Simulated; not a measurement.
# Structure search for Hf2ZrS6

Theory: DFT PBE, scalar-relativistic, plane waves, PAW. All cells share a 420 eV cutoff and Γ-centred k meshes spaced at most about 0.3 Å⁻¹ (about 0.25 or finer for metals, 2π included). No spin polarisation.

The zero of energy is the elements' standard structures at the same level; no fitted shifts are applied.

Temperature and zero-point effects are left out. Larger cells and other orderings weren't all tried, so the list isn't exhaustive. Weakly bound directions are ill-defined at this level, which has no dispersion term (R-3, P-31m, P-3m1), and this can change margins and order among such cells. These runs have no spin–orbit coupling, which can matter for Hf. Kohn–Sham gaps at this level usually fall short of measured ones. The zero gap of Fm-3m may come from the functional, which often closes small gaps. The reference form of S is held partly by dispersion forces, which this level lacks.

Invented guesses were relaxed alike, and ends that match in structure were merged. ΔE counts from the first row. Coordination counts S atoms around Hf and Zr (those within 1.25 times the shortest such distance or 1.15 times the sum of covalent radii, 1.27 where that leaves under three). The ends were matched against large subsets of the Crystallography Open Database and the Materials Project, so a missing match doesn't prove that a structure is unreported.

```tsv
#	reached from	type and space group	atoms	Å³/atom	coordination	ΔE (meV/atom)	gap on mesh (eV)	in databases
1	Zr and Hf ordered on cadmium iodide sites	R-3 (No. 148)	9	26.4	Hf 6, Zr 6	0	1.20	no match
2	Zr and Hf ordered on cadmium iodide sites	P-31m (No. 162)	9	26.4	Hf 6, Zr 6	0	1.20	no match
3	Zr and Hf ordered on cadmium iodide sites	P-3m1 (No. 164)	9	26.4	Hf 6, Zr 6	0	1.12	no match
4	Rb2PdI6 type (Fm-3m)	Fm-3m (No. 225)	9	19.6	Hf 12, Zr 6	1348	0.00	no match
```

The first two are tied within the noise. The first: Space group R-3 (No. 148), trigonal, a = 6.344 Å, c = 20.474 Å. Around Zr lie 6 S at 2.57 Å and 6 Hf at 3.66 Å; Hf has 6 S at 2.56 Å, 3 Zr at 3.66 Å and 3 Hf at 3.66 Å; S has 2 Hf at 2.56 Å and 1 Zr at 2.57 Å. Its energy over the elements is −1.573 eV/atom. Whether it is stable depends on the other phases of the system, which aren't compared here. An observed structure of this formula, if there is one, may be missing.

```
CELL_PARAMETERS angstrom
3.17214 1.83143 6.82470
-3.17214 1.83143 6.82470
0.00000 -3.66287 6.82470
ATOMIC_POSITIONS crystal
Zr 0.50000 0.50000 0.50000
Hf 0.16667 0.16667 0.16667
Hf 0.83333 0.83333 0.83333
S 0.90635 0.57068 0.23501
S 0.23501 0.90635 0.57068
S 0.57068 0.23501 0.90635
S 0.42932 0.76499 0.09365
S 0.76499 0.09365 0.42932
S 0.09365 0.42932 0.76499
```

The second: Space group P-31m (No. 162), trigonal, a = 6.344 Å, c = 6.805 Å. Zr has 6 S at 2.57 Å and 6 Hf at 3.66 Å; Hf is surrounded by 6 S at 2.56 Å, 3 Hf at 3.66 Å and 3 Zr at 3.66 Å; S is surrounded by 2 Hf at 2.56 Å and 1 Zr at 2.57 Å. Counting S atoms around Hf and Zr, the first and the second both have Hf 6, Zr 6. Shaken at random and relaxed again, row 1 came back. Cells without such a test can be saddle points.
